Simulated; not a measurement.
The system is CuF2.

```
CELL_PARAMETERS angstrom
2.93669 0.00000 0.00000
-1.46835 2.54325 0.00000
0.00000 0.00000 4.73749
ATOMIC_POSITIONS crystal
Cu 0.00000 0.00000 0.00000
F 0.33333 0.66667 0.25200
F 0.66667 0.33333 0.74800
```

The cell comes from a database or a generator and needn't be the stable form of this composition.

Program: an electronic-structure code. Alike in all runs: task single point; potentials or basis built-in PAW; cell as given; k mesh 7 × 7 × 4; smearing gaussian 0.05 eV. Hardware: 2 threads of Arm Neoverse V1, with other jobs on the host.

Question: Order these runs on this cell by their wall time, lowest first.
A. level r2SCAN+U; spin collinear, random start; U Cu d U = 3 eV; cutoff (eV) 500
B. level PBEsol+U; spin non-collinear, random start, SOC; U Cu d U = 4 eV; cutoff (eV) 420
C. level r2SCAN+U; spin off; U Cu d U = 6 eV; cutoff (eV) 500

Answer: C (8.4 s), A (76 s), B (340 s).

Caveats: the magnetic or orbital state may not be the lowest (some runs); an odd number of electrons without spin polarisation forces a metal (some runs); a magnetic or distorted state may lie lower (some runs); U without spin polarisation on a metal has little footing (some runs).
